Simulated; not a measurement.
Two states of GdAgSb2

```xyz
8
Lattice="4.2725 0.0000 0.0000 0.0000 4.2725 0.0000 0.0000 0.0000 10.4715" Properties=species:S:1:pos:R:3 pbc="T T T"
Gd    1.0681    1.0681    2.7760
Gd    3.2044    3.2044    7.6955
Sb    1.0681    1.0681    8.5322
Sb    3.2044    3.2044    1.9393
Ag    3.2044    1.0681    0.0000
Ag    1.0681    3.2044    0.0000
Sb    3.2044    1.0681    5.2357
Sb    1.0681    3.2044    5.2357
```

Level: PBE; 420 eV; 6×6×3 Γ-centred mesh; fermi-dirac occupations (width 0.1 eV); the program, fixed geometry.

State A: Gd1 up, Gd2 up (collinear spin). State B: Gd1 up, Gd2 down (collinear spin).

Compare the two self-consistent states.

State A is lower by 1.1 meV an atom at zero smearing.

```csv
state,free energy (meV/atom),largest moment in a small sphere (μB),net moment (μB/cell),gap on mesh (eV),pressure (GPa),largest force (eV/Å)
A,0.0,6.93,13.80,metal,3.5,0.16
B,0.9,6.93,0.00,metal,3.6,0.16
```

Origin: a known structure type with other elements, at an estimated volume, so it need not be a known compound. Caveats: f shells without a U or exact exchange are poorly placed.

Of two timed runs behind this (inputs of 8 atoms), the shorter took 2.6 min of wall time and the longer 2.7 min, on one thread (processor not recorded). The program was a development build.
